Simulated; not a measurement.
All numbers below come from DFT PBE, scalar-relativistic, plane waves, PAW. All cells share a 420 eV cutoff and Γ-centred k meshes spaced at most about 0.3 Å⁻¹ (about 0.25 or finer for metals, 2π included). No spin polarisation.

Temperature and zero-point effects are left out.

Compare these two cells of Ti₂SnTe₂, each relaxed at this level.

A.

```cif
data_structure
_symmetry_space_group_name_H-M 'R-3m:H'
_symmetry_Int_Tables_number 166
_cell_length_a 3.8148
_cell_length_b 3.8148
_cell_length_c 30.6114
_cell_angle_alpha 90.000
_cell_angle_beta 90.000
_cell_angle_gamma 120.000
_cell_volume 385.79
loop_
_atom_site_label
_atom_site_type_symbol
_atom_site_symmetry_multiplicity
_atom_site_Wyckoff_symbol
_atom_site_fract_x
_atom_site_fract_y
_atom_site_fract_z
_atom_site_occupancy
Ti1 Ti 6 c 0.33333 0.66667 0.05723 1
Sn1 Sn 3 a 0.00000 0.00000 0.00000 1
Te1 Te 6 c 0.66667 0.33333 0.11173 1
```

B.

```cif
data_structure
_symmetry_space_group_name_H-M 'P-6m2'
_symmetry_Int_Tables_number 187
_cell_length_a 3.8844
_cell_length_b 3.8844
_cell_length_c 10.5653
_cell_angle_alpha 90.000
_cell_angle_beta 90.000
_cell_angle_gamma 120.000
_cell_volume 138.06
loop_
_atom_site_label
_atom_site_type_symbol
_atom_site_symmetry_multiplicity
_atom_site_Wyckoff_symbol
_atom_site_fract_x
_atom_site_fract_y
_atom_site_fract_z
_atom_site_occupancy
Ti1 Ti 2 g 0.00000 0.00000 0.16476 1
Sn1 Sn 1 e 0.66667 0.33333 0.00000 1
Te1 Te 2 h 0.33333 0.66667 0.31561 1
```

Question: Which is lower in energy, and by how much?

Answer: B is lower, by 17 meV/atom. A has space group R-3m (No. 166), 25.7 Å³/atom and no gap on its mesh; B has space group P-6m2 (No. 187), 27.6 Å³/atom and no gap. Counting Te atoms around Sn and Ti (those within 1.25 times the shortest such distance or 1.15 times the sum of covalent radii, 1.27 where that leaves under three; the shortest distance is added where it exceeds 1.18 times the sum of covalent radii), A has Ti 3, Sn 6 from 4.1 Å and B has Ti 3, Sn 6 from 4.0 Å. In A, Ti has 3 Te at 2.76 Å and 3 Sn at 2.81 Å; Sn has 6 Ti at 2.81 Å; Te is surrounded by 3 Ti at 2.76 Å. In B, Ti has 3 Te at 2.75 Å and 3 Sn at 2.84 Å; Sn is surrounded by 6 Ti at 2.84 Å; around Te lie 3 Ti at 2.75 Å. Both come from invented guesses.

The k mesh leaves some 4 meV/atom of noise in the energy of each metallic cell. No dispersion correction is applied, so the spacing and binding between layers, chains or molecules are poorly described (R-3m, P-6m2), and this can change margins and order among such cells. Spin–orbit coupling, which can matter for Te, is left out. Cells relaxed within their symmetry can be saddle points.
